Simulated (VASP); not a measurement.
# Mg2Si in VASP: work function with r2SCAN

Aim: the work function of Mg2Si with r2SCAN.

Everything below comes from runs of VASP 6.6.1. Logs are shortened: lines on timing, memory, paths and dates and some standing lists are left out, and cuts for length are marked.

**1. The slab as given**

The cell holds a slab with vacuum, 9 atoms: a = 4.474 Å, b = 4.474 Å, c = 23.133 Å, α = 90.00°, β = 90.00°, γ = 120.00°.

The cell was built by a generator and needn't be a form met in nature.

**2. Work function, r2SCAN**

INCAR reads:

```
ALGO = Normal
DIPOL = 0.5 0.5 0.500
EDIFF = 1E-6
ENCUT = 520
IDIPOL = 3
ISIF = 2
ISMEAR = 0
KPAR = 2
LASPH = True
LCHARG = True
LDIPOL = True
LMIXTAU = True
LREAL = False
LVACPOTAV = True
LVHAR = True
LWAVE = False
METAGGA = R2SCAN
NELM = 80
PREC = Accurate
SIGMA = 0.03
```

KPOINTS reads:

```
k-points
0
Gamma
  7 7 1
```

POSCAR reads:

```
Mg2Si                                   
1.0
    4.4740767100      0.0000000000      0.0000000000
   -2.2370384100      3.8746640900      0.0000000000
    0.0000000000      0.0000000000     23.1326029100
  Mg              Si            
     6     3
Direct
     0.0000000000000000    0.0000000000000000    0.3108053934526141
     0.3333330000000032    0.6666669999999968    0.3822830568973657
     0.6666669999999968    0.3333330000000032    0.4599258458143934
     1.0000000000000000    0.0000000000000000    0.5400741541856066
     0.3333330000000032    0.6666669999999968    0.6177169431026341
     0.6666669999999968    0.3333330000000032    0.6891946065473857
     0.6666669999999968    0.3333330000000032    0.3396581110593107
     0.3333330000000032    0.6666669999999968    0.5000021600000011
     0.0000000000000000    0.0000000000000000    0.6603418889406891
```

Potentials or basis: VASP PAW PBE potentials, release 64 (Mg, Si).

Launch:

```console
cat potpaw_PBE.64/Mg/POTCAR potpaw_PBE.64/Si/POTCAR > POTCAR
mpirun -np 2 vasp_std > vasp.out
```

OUTCAR:

```text
EDIFF = 1E-6
   ENCUT = 520
   ISIF = 2
   ISMEAR = 0
   LASPH = True
   LREAL = False
   METAGGA = R2SCAN
   NELM = 80
   PREC = Accurate

 ion  position               nearest neighbor table
   1  0.000  0.000  0.311-   7 2.67   7 2.67   7 2.67   2 3.07   2 3.07   2 3.07
   2  0.333  0.667  0.382-   8 2.72   7 2.76   7 2.76   7 2.76   1 3.07   1 3.07   1 3.07   3 3.15
                             3 3.15   3 3.15
   3  0.667  0.333  0.460-   8 2.74   8 2.74   8 2.74   7 2.78   2 3.15   2 3.15   2 3.15   4 3.18
                             4 3.18   4 3.18
   4  0.000  0.000  0.540-   8 2.74   8 2.74   8 2.74   9 2.78   5 3.15   5 3.15   5 3.15   3 3.18
                             3 3.18   3 3.18
   5  0.333  0.667  0.618-   8 2.72   9 2.76   9 2.76   9 2.76   6 3.07   6 3.07   6 3.07   4 3.15
                             4 3.15   4 3.15
   6  0.667  0.333  0.689-   9 2.67   9 2.67   9 2.67   5 3.07   5 3.07   5 3.07
   7  0.667  0.333  0.340-   1 2.67   1 2.67   1 2.67   2 2.76   2 2.76   2 2.76   3 2.78
   8  0.333  0.667  0.500-   5 2.72   2 2.72   4 2.74   4 2.74   4 2.74   3 2.74   3 2.74   3 2.74

   9  0.000  0.000  0.660-   6 2.67   6 2.67   6 2.67   5 2.76   5 2.76   5 2.76   4 2.78

  LATTYP: Found a hexagonal cell.
 ALAT       =     4.4740767100
 C/A-ratio  =     5.1703634983

  Lattice vectors:

 A1 = (   4.4740767100,   0.0000000000,   0.0000000000)
 A2 = (  -2.2370384100,   3.8746640900,   0.0000000000)
 A3 = (   0.0000000000,   0.0000000000,  23.1326029100)

Analysis of symmetry for initial positions (statically):
=====================================================================
 Subroutine PRICEL returns:
 Original cell was already a primitive cell.

 Routine SETGRP: Setting up the symmetry group for a
 hexagonal supercell.

 Subroutine GETGRP returns: Found 12 space group operations
 (whereof  6 operations were pure point group operations)
 out of a pool of 24 trial point group operations.

The static configuration has the point symmetry C_3v.
 The point group associated with its full space group is D_3d.

Analysis of symmetry for dynamics (positions and initial velocities):
=====================================================================
 Subroutine PRICEL returns:
 Original cell was already a primitive cell.

 Routine SETGRP: Setting up the symmetry group for a
 hexagonal supercell.

 Subroutine GETGRP returns: Found 12 space group operations
 (whereof  6 operations were pure point group operations)
 out of a pool of 24 trial point group operations.

The dynamic configuration has the point symmetry C_3v.
 The point group associated with its full space group is D_3d.

 Subroutine INISYM returns: Found 12 space group operations
 (whereof  6 operations are pure point group operations),
 and found     1 'primitive' translations

----------------------------------------------------------------------------------------

                                     Primitive cell

  volume of cell :     401.0163

  direct lattice vectors                    reciprocal lattice vectors
     4.474076710  0.000000000  0.000000000     0.223509802  0.129043448  0.000000000
    -2.237038410  3.874664090  0.000000000     0.000000000  0.258086889  0.000000000
     0.000000000  0.000000000 23.132602910     0.000000000  0.000000000  0.043229031

  length of vectors
     4.474076710  4.474076738 23.132602910     0.258086890  0.258086889  0.043229031

  position of ions in fractional coordinates (direct lattice)
     0.000000000  0.000000000  0.310805393
     0.333333000  0.666667000  0.382283057
     0.666667000  0.333333000  0.459925846
     0.000000000  0.000000000  0.540074154
     0.333333000  0.666667000  0.617716943
     0.666667000  0.333333000  0.689194607
     0.666667000  0.333333000  0.339658111
     0.333333000  0.666667000  0.500002160
     0.000000000  0.000000000  0.660341889

  ion indices of the primitive-cell ions
   primitive index   ion index
                 1           1
                 2           2
                 3           3
                 4           4
                 5           5
                 6           6
                 7           7
                 8           8
                 9           9

----------------------------------------------------------------------------------------

 KPOINTS: k-points

Automatic generation of k-mesh.
 Grid dimensions read from file:
 generate k-points for:    7    7    1

 Generating k-lattice:

  Cartesian coordinates                     Fractional coordinates (reciprocal lattice)
     0.031929972  0.018434778  0.000000000     0.142857143 -0.000000000  0.000000000
     0.000000000  0.036869556  0.000000000     0.000000000  0.142857143  0.000000000
     0.000000000  0.000000000  0.043229031     0.000000000  0.000000000  1.000000000

  Length of vectors
     0.036869556  0.036869556  0.043229031

  Shift w.r.t. Gamma in fractional coordinates (k-lattice)
     0.000000000  0.000000000  0.000000000

 Subroutine IBZKPT returns following result:
 ===========================================

 Found      8 irreducible k-points:

 Following reciprocal coordinates:
            Coordinates               Weight
  0.000000  0.000000  0.000000      1.000000
  0.142857  0.000000  0.000000      6.000000
  0.285714  0.000000  0.000000      6.000000
  0.428571 -0.000000  0.000000      6.000000
  0.142857  0.142857  0.000000      6.000000
  0.285714  0.142857  0.000000     12.000000
  0.428571  0.142857  0.000000      6.000000
  0.285714  0.285714  0.000000      6.000000
   k-points           NKPTS =      8   k-points in BZ     NKDIM =      8   number of bands    NBANDS=     17
   number of dos      NEDOS =    301   number of ions     NIONS =      9
   total plane-waves  NPLWV = 233280
   dimension x,y,z NGX =    36 NGY =   36 NGZ =  180
   dimension x,y,z NGXF=    72 NGYF=   72 NGZF=  360
   ions per type =               6   3
   NGX,Y,Z   is equivalent  to a cutoff of  13.38, 13.38, 12.94 a.u.
   NGXF,Y,Z  is equivalent  to a cutoff of  26.75, 26.75, 25.87 a.u.
 SYSTEM =  unknown system
   PREC   = accura    normal or accurate (medium, high low for compatibility)
   ISTART =      0    job   : 0-new  1-cont  2-samecut
   ICHARG =      2    charge: 1-file 2-atom 10-const
   ISPIN  =      1    spin polarized calculation?
   LNONCOLLINEAR =      F non collinear calculations
   LSORBIT =      F    spin-orbit coupling
   LASPH  =      T    aspherical Exc in radial PAW
   ENCUT  =  520.0 eV  38.22 Ry    6.18 a.u.   8.32  8.32 43.01*2*pi/ulx,y,z
   NELM   =     80;   NELMIN=  2; NELMDL= -5     # of ELM steps
   EDIFF  = 0.1E-05   stopping-criterion for ELM
   LREAL  =      F    real-space projection
[... 7 lines left out ...]
   TEBEG  =    0.0;   TEEND  =   0.0 temperature during run
   PSTRESS=    0.0 pullay stress
   NELECT =      24.0000    total number of electrons
   NUPDOWN=      -1.0000    fix difference up-down
   EMIN   =  10.00;   EMAX   =-10.00  energy-range for DOS
   EFERMI =   0.00;   METHOD = LEGACY
   ISMEAR =     0;   SIGMA  =   0.03  broadening in eV -4-tet -1-fermi 0-gaus
   EFERMI_NEDOS =   21; number of points for ismear=-14 and -15
   IALGO  =     38    algorithm
   IMIX   =      4    mixing-type and parameters
     AMIX     =   0.40;   BMIX     =  1.00
     AMIX_MAG =   1.60;   BMIX_MAG =  1.00
  volume/ion in A,a.u.               =      44.56       300.69
  Fermi-wavevector in a.u.,A,eV,Ry     =   0.640361  1.210106  5.579228  0.410062
  Thomas-Fermi vector in A             =   1.706342
   LORBIT       =      0    0 simple, 1 ext, 2 COOP (PROOUT), +10 PAW based schemes
   METAGGA = R2SCAN    functional components
   LHFCALC =     F    Hartree Fock is set to
   AEXX    =    0.0000 exact exchange contribution
   IVDW    =     0    specifies the selected vdW correction
   LEPSILON=     F    determine dielectric tensor
   LRPA    =     F    only Hartree local field effects (RPA)
 non-spin polarized calculation
 Gauss-broadening in eV      SIGMA  =   0.03
  energy-cutoff  :      520.00
  volume of cell :      401.02
 maximum number of plane-waves:     10839
 NGX is ok and might be reduce to    36
   NGX = 17   NGY = 17   NGZ = 87

 number of electron      23.9999999 magnetization

 dipolmoment           0.000000      0.000000     -0.000211 electrons x Angstroem

 Free energy of the ion-electron system (eV)
  ---------------------------------------------------
  ext. energy  EPLUGINS =         0.00000000
  ---------------------------------------------------
  free energy    TOTEN  =       -51.58635207 eV

  energy without entropy =      -51.58635207  energy(sigma->0) =      -51.58635207

 E-fermi :   0.0627     XC(G=0):  -4.9575

 val. band max:       -0.1077651683   @ k =   0.0000   0.0000   0.0000
 cond. band min:       0.7882538044   @ k =   0.4286  -0.0000   0.0000
 fundamental gap:      0.8960189727
 Fermi energy:         0.0626734312

 k-point     1 :       0.0000    0.0000    0.0000
  band No.  band energies     occupation
      1      -9.3519      2.00000
      2      -8.8571      2.00000
      3      -8.2677      2.00000
      4      -4.1975      2.00000
      5      -2.6263      2.00000
      6      -1.0697      2.00000
[... 9 lines left out ...]
     16       2.4782      0.00000
     17       2.7070      0.00000

 k-point     2 :       0.1429    0.0000    0.0000
  band No.  band energies     occupation
      1      -9.1806      2.00000
      2      -8.6923      2.00000
      3      -8.1243      2.00000
      4      -4.0288      2.00000
      5      -2.5543      2.00000
      6      -1.7955      2.00000
[... 9 lines left out ...]
     16       2.5427      0.00000
     17       2.9365      0.00000
[... 101 lines left out ...]
 k-point     8 :       0.2857    0.2857    0.0000
  band No.  band energies     occupation
      1      -7.7564      2.00000
      2      -7.4866      2.00000
      3      -7.3831      2.00000
      4      -4.1915      2.00000
      5      -4.0481      2.00000
      6      -3.8118      2.00000
[... 9 lines left out ...]
     16       2.6815      0.00000
     17       3.7197      0.00000

------------------------ aborting loop because EDIFF is reached ----------------------------------------

  FORCE on cell =-STRESS in cart. coord.  units (eV):
  Direction    XX          YY          ZZ          XY          YZ          ZX
  --------------------------------------------------------------------------------------
  -------------------------------------------------------------------------------------
  Total       -1.2056371     -1.2056371     -0.0175548      0.0000000      0.0000000     -0.0000000
  in kB       -4.8168731     -4.8168731     -0.0701365      0.0000001      0.0000000     -0.0000000
  external PRESSURE =      -3.2346276 kB  Pullay stress =       0.0000000 kB

 VOLUME and BASIS-vectors are now :
 -----------------------------------------------------------------------------
  energy-cutoff  :      520.00
  volume of cell :      401.02
      direct lattice vectors                 reciprocal lattice vectors
     4.474076710  0.000000000  0.000000000     0.223509802  0.129043448  0.000000000
    -2.237038410  3.874664090  0.000000000     0.000000000  0.258086889  0.000000000
     0.000000000  0.000000000 23.132602910     0.000000000  0.000000000  0.043229031

 POSITION                                       TOTAL-FORCE (eV/Angst)
 -----------------------------------------------------------------------------------
      0.00000      0.00000      7.18974         0.000000     -0.000000      0.000187
     -0.00000      2.58311      8.84320         0.000000     -0.000000     -0.003970
      2.23704      1.29155     10.63928         0.000000      0.000000      0.000169
      0.00000      0.00000     12.49332         0.000000     -0.000000     -0.000169
     -0.00000      2.58311     14.28940        -0.000000      0.000000      0.003970
      2.23704      1.29155     15.94287        -0.000000      0.000000     -0.000187
      2.23704      1.29155      7.85718         0.000000     -0.000000      0.003541
     -0.00000      2.58311     11.56635        -0.000000     -0.000000      0.000000
      0.00000      0.00000     15.27543        -0.000000     -0.000000     -0.003541
 -----------------------------------------------------------------------------------
    total drift:                                0.000030     -0.000017     -0.007783

  FREE ENERGIE OF THE ION-ELECTRON SYSTEM (eV)
  ---------------------------------------------------
  free  energy   TOTEN  =       -51.5863520688 eV

  energy  without entropy=      -51.5863520688  energy(sigma->0) =      -51.58635207

 vacuum level on the upper side and lower side of the slab         3.286         3.288
```

Run time: 4.9 min. Hardware: 2 MPI ranks of Intel Xeon 6975P-C (Granite Rapids), shared host; peak memory 0.59 GiB.

What came out:

* Free energy: -51.5864 eV
* Largest force: 0.004 eV/Å
* Band gap on the k mesh: 0.90 eV, indirect (least direct gap 1.72 eV)
* Ionisation potential of the upper face: 3.39 eV

Forces in eV/Å, atoms in the order of the input:
```
Mg   0.000  0.000  0.000
Mg   0.000  0.000 -0.004
Mg   0.000  0.000  0.000
Mg   0.000  0.000  0.000
Mg   0.000  0.000  0.004
Mg   0.000  0.000  0.000
Si   0.000  0.000  0.004
Si   0.000  0.000  0.000
Si   0.000  0.000 -0.004
```

Caveat: the PAW data sets were made with another functional, which shifts forces and pressure a little. r2SCAN opens gaps a little over a GGA but as a rule still falls short of measured ones.
